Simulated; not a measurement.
Wurtzite CsH (it has left that coordination), relaxed with r2SCAN in a PAW code. It is hexagonal, P6_3/mmc (No. 194); conventional cell a = 5.339 Å, c = 6.352 Å, 39.21 Å³ an atom. Cs is surrounded by 5 H at 3.08–3.18 Å; H is surrounded by 5 Cs at 3.08–3.18 Å. The cell started from the wurtzite prototype, but the relaxation took it to the higher symmetry P6_3/mmc (No. 194), so the name no longer describes it.

The axes x, y and z are those of this cell:
```xyz
4
Lattice="5.3394 0.0000 0.0000 -2.6697 4.6241 0.0000 0.0000 0.0000 6.3516" Properties=species:S:1:pos:R:3 pbc="T T T"
Cs    0.0000    3.0827   -0.3970
Cs    2.6697    1.5414    2.7788
H     0.0000    3.0827    2.7788
H     2.6697    1.5414    5.9546
```

Unstrained: With PBE the valence top lies at H and the conduction bottom at k = (0, 0.359, 0.370), 2.942 eV higher; the smallest vertical gap, at k = (1/2, 0, 0.450), is 3.066 eV. With r2SCAN the valence top lies at H and the conduction bottom at k = (0, 1/3, 1/4), 3.203 eV higher; the smallest vertical gap, at k = (1/2, 0, 0.450), is 3.347 eV. HSE06 gives an indirect gap of 3.844 eV, from H to k = (0, 0.359, 0.370); the least direct gap is 3.971 eV at k = (1/2, 0, 0.450). Meshes: PBE 6×6×4, r2SCAN 6×6×4, HSE06 6×6×4. Strains are changes of length per length, and xy shears are angles. After each strain the atoms were relaxed again with r2SCAN within the symmetry that the strain leaves, so tilts or polar shifts that break it weren't tested; points keep the names that they have in the unstrained zone. No spin polarisation. The prototype was imposed, so other structures may be more stable.

Task: Apply xy shear, engineering strain (angle) -1.5 %. How far does the gap move, against the unstrained cell?

Result: PBE: the gap goes from 2.942 to 2.930 eV (-0.012 eV); the edges go from H → (0, 0.359, 0.370) to H → (0.370, -0.365, 0.365). HSE06: the gap goes from 3.844 to 3.831 eV (-0.013 eV); the edges go from H → (0, 0.359, 0.370) to (1/3, 0.344, -1/2) → (0.370, -0.365, 0.365).

Task: For epitaxial +1.0 % in the xy plane, how far does the free direction move, and what happens to the gap?

Result: The normal strain at zero normal stress is -0.21 %, 0.21 of the in-plane strain with the sign turned. PBE: the gap goes from 2.942 to 2.934 eV (-0.008 eV); the edges go from H → (0, 0.359, 0.370) to H → (0, 0.365, 0.359). HSE06: the gap goes from 3.844 to 3.831 eV (-0.013 eV); the edges go from H → (0, 0.359, 0.370) to H → (0, 0.365, 0.359).

Task: Apply uniaxial +1.5 % along z, other directions held. How far does the gap move, against the unstrained cell?

Result: PBE: the gap goes from 2.942 to 2.958 eV (+0.016 eV); the edges go from H → (0, 0.359, 0.370) to H → (0, 0.365, 0.380). HSE06: the gap goes from 3.844 to 3.860 eV (+0.016 eV); the edges go from H → (0, 0.359, 0.370) to H → (0, 0.365, 0.380).

Task: Apply isotropic +5.0 % on every length. How far does the gap move, against the unstrained cell?

Result: PBE: the gap goes from 2.942 to 2.945 eV (+0.003 eV); the edges go from H → (0, 0.359, 0.370) to H → (0, 0.406, 3/8). HSE06: the gap goes from 3.844 to 3.821 eV (-0.023 eV); the edges go from H → (0, 0.359, 0.370) to H → (0, 0.406, 3/8).

The runs are scalar-relativistic, without spin-orbit coupling.

Where an edge lies off the special points, it is a point of the mesh or the k point where a search put PBE's edge or least direct gap, reused for the other functionals, whose own edges may lie a little apart.

Coordinates of k points refer to the reciprocal vectors of the primitive cell of the runs.

The meshes of the hybrids are coarse, so their gaps aren't converged to the digits shown.

For some runs the program warns that the potential is rough where the density is thin, which bears on empty states near the vacuum.

Wall time of the runs with 4 atoms in the input: PBE single point (5 runs), 1 to 2.1 s each; r2SCAN single point, 2.1 s; HSE06 single point (5 runs), 95 s to 3.7 min each. They ran on 4 threads of Intel Xeon Platinum 8488C (Sapphire Rapids). Launch command: `dft run input.yaml --threads 4 --pin off --max-ram 4608MiB --backend cpu --events-out ev --progress --plain --runs-dir out`. The times give a sense of scale, and aren't a controlled comparison. The hosts were shared with other jobs. The program was a development build.
